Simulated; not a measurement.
# What a trial cell of ZrF₃ relaxes into

Theory: DFT PBE, scalar-relativistic, plane waves, PAW. Cutoff 420 eV, Γ-centred k mesh, Gaussian smearing, no spin polarisation in the final step.

ZrF₃ was placed on the A15 structure type (Pm-3n, No. 223), with Zr in place of Si, F in place of Cr, at a guessed volume.

```xyz
8
Lattice="4.6362 0.0000 0.0000 0.0000 4.6362 0.0000 0.0000 0.0000 4.6362" Properties=species:S:1:pos:R:3 pbc="T T T"
Zr    0.0000    0.0000    0.0000
Zr    2.3181    2.3181    2.3181
F     0.0000    2.3181    1.1590
F     0.0000    2.3181    3.4771
F     1.1590    0.0000    2.3181
F     3.4771    0.0000    2.3181
F     2.3181    3.4771    0.0000
F     2.3181    1.1590    0.0000
```

Cell and atoms relax at zero pressure; the relaxation can't lower the symmetry of the start. After a coarse first stage the cell is made exact in the group found at 0.06 Å.

The zero of energy is the elements' standard structures at the same level (F₂ as a molecule); no fitted shifts are applied.

Q: Describe the relaxed structure.

A: It keeps Pm-3n (No. 223). The result has the A15 structure. Conventional cell: a = 4.369 Å. Zr has 12 F at 2.44 Å; F has 2 F at 2.18 Å, 4 Zr at 2.44 Å and 8 F at 2.68 Å.

```cif
data_structure
_symmetry_space_group_name_H-M 'Pm-3n'
_symmetry_Int_Tables_number 223
_cell_length_a 4.3686
_cell_length_b 4.3686
_cell_length_c 4.3686
_cell_angle_alpha 90.000
_cell_angle_beta 90.000
_cell_angle_gamma 90.000
_cell_volume 83.37
loop_
_atom_site_label
_atom_site_type_symbol
_atom_site_symmetry_multiplicity
_atom_site_Wyckoff_symbol
_atom_site_fract_x
_atom_site_fract_y
_atom_site_fract_z
_atom_site_occupancy
Zr1 Zr 2 a 0.00000 0.00000 0.00000 1
F1 F 6 c 0.00000 0.50000 0.25000 1
```

Q: What are its volume, energy, density and gap?

A: The volume per atom is 10.42 Å³ and the density is 5.90 g/cm³. The energy over the elements is -2.81 eV/atom and the gap on the 8×8×8 mesh is 0 eV (a metal).

The final run used a 8×8×8 mesh on its 8-atom cell and 0.10 eV smearing. The k mesh leaves about 4 meV/atom of noise in metals. A later test with randomly moved atoms lowered the energy by 498 meV/atom on a coarse mesh, so it isn't stable against such moves and is likely a saddle point held by symmetry.

Cost: 6 runs of about 15 core-minutes in all, on Intel Xeon 6975P-C (Granite Rapids) (shared hosts).